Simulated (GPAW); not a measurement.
**NbW in GPAW: the effect of functional**

Crystal: NbW.

```xyz
2
Lattice="0.0000 2.6733 2.6733 2.6733 0.0000 2.6733 2.6733 2.6733 0.0000" Properties=species:S:1:pos:R:3 pbc="T T T"
Nb    0.0000    0.0000    0.0000
W     2.6733    2.6733    2.6733
```

The cell was built by a generator and needn't be a form met in nature.

Alike in all runs:

```yaml
Program: GPAW 26.7.0
Task: relaxation of cell and atoms
Cutoff: 600 eV
Basis: pw
k_mesh: 6 × 6 × 6
Occupations: fermi-dirac, width 0.05 eV
Spin: no spin polarisation
```

Each run relaxes the cell or the atoms first.

| functional | potentials or basis | relaxed volume (Å³/atom) |
| --- | --- | --- |
| LDA | the program's PAW data sets (release 1.2.1) made for this functional | ? |
| SCAN | GPAW PAW data sets (gpaw-data 1.2.1) | 18.70 |
| r2SCAN | GPAW PAW data sets (gpaw-data 1.2.1) | 19.10 |
| TPSS | GPAW PAW data sets (gpaw-data 1.2.1) | 18.79 |
| PBEsol | PAW data sets generated in the run's folder for this functional | 18.46 |
| revPBE | the program's PAW data sets (release 1.2.1) made for this functional | 19.43 |
| PW91 | PAW data sets generated in the run's folder for this functional | 19.16 |
| BLYP | PAW data sets generated in the run's folder for this functional | 19.99 |

Task: What does the run with functional LDA give?

Result: Relaxed volume 18.03 Å³/atom.

Caveats: the real-space grid changes only in steps as the cell moves; the PAW data sets were made with another functional, which shifts forces and pressure a little (some runs); the relaxation stopped at its first step, so nothing moved (some runs).

Runs at the PBE level aren't shown here.

Run times: 8 timed runs behind this (inputs of 2 atoms) needed 36 s to 2.8 min of wall time each (median 41 s), on one thread of Arm Neoverse V2. Of these: revPBE cell relaxation, 36 s; BLYP cell relaxation, 38 s; PBEsol cell relaxation, 40 s; LDA cell relaxation, 41 s; SCAN cell relaxation, 2.8 min; TPSS cell relaxation, 2.8 min. This isn't a like-for-like benchmark. The hosts were shared with other jobs, which can slow a run.
